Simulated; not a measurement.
All numbers below come from DFT PBE, scalar-relativistic, plane waves, PAW. All cells share a 420 eV cutoff and Γ-centred k meshes spaced at most about 0.3 Å⁻¹ (2π included). No spin polarisation in the final relaxations.

Temperature and zero-point effects are left out.

Compare these two cells of TlF, each relaxed at this level.

1.

```
Tl F
1.0
     3.95491    0.00000    0.00000
     0.00000    3.95491    0.00000
     0.00000    0.00000    7.26906
Tl F
2 2
Direct
  0.50000 0.50000 0.25000
  0.50000 0.50000 0.75000
  0.00000 0.50000 0.00000
  0.50000 0.00000 0.50000
```

2.

```
Tl F
1.0
     0.00000    3.07980    3.07980
     3.07980    0.00000    3.07980
     3.07980    3.07980    0.00000
Tl F
1 1
Direct
  0.00000 0.00000 0.00000
  0.75000 0.75000 0.75000
```

**Question.** Which form is favoured at zero pressure, and by what margin per atom?

**Answer.** Cell 2 is lower, by 68 meV/atom. Cell 1 has space group P4_2/mmc (No. 131), 28.4 Å³/atom and a gap of 2.19 eV on its mesh; cell 2 has the zinc blende type, space group F-43m (No. 216), 29.2 Å³/atom and a gap of 3.19 eV. In cell 1, Tl has 4 F at 2.69 Å; F has 4 Tl at 2.69 Å. In cell 2, around Tl lie 4 F at 2.67 Å; F has 4 Tl at 2.67 Å. Both come from invented guesses. The part of the Crystallography Open Database at hand lists TlF in space groups No. 28, 57, 69, 129, 139; no cell shown has one of them.

These runs have no spin–orbit coupling, which can matter for Tl. Kohn–Sham gaps at this level usually fall short of measured ones. The missing spin–orbit coupling can work the other way here. Cells relaxed within their symmetry can be saddle points.

Timing: of two of the runs behind this (PBE cell relaxation; inputs of 2 to 4 atoms), the shorter took 4.8 s of wall time and the longer 30 s, on one thread of Arm Neoverse V1. Launch command: `dft run input.yaml --threads 1 --pin off --max-ram 2048MiB --backend cpu --events-out ev --progress --plain --runs-dir out`. The hosts were shared, and the program was a development build.
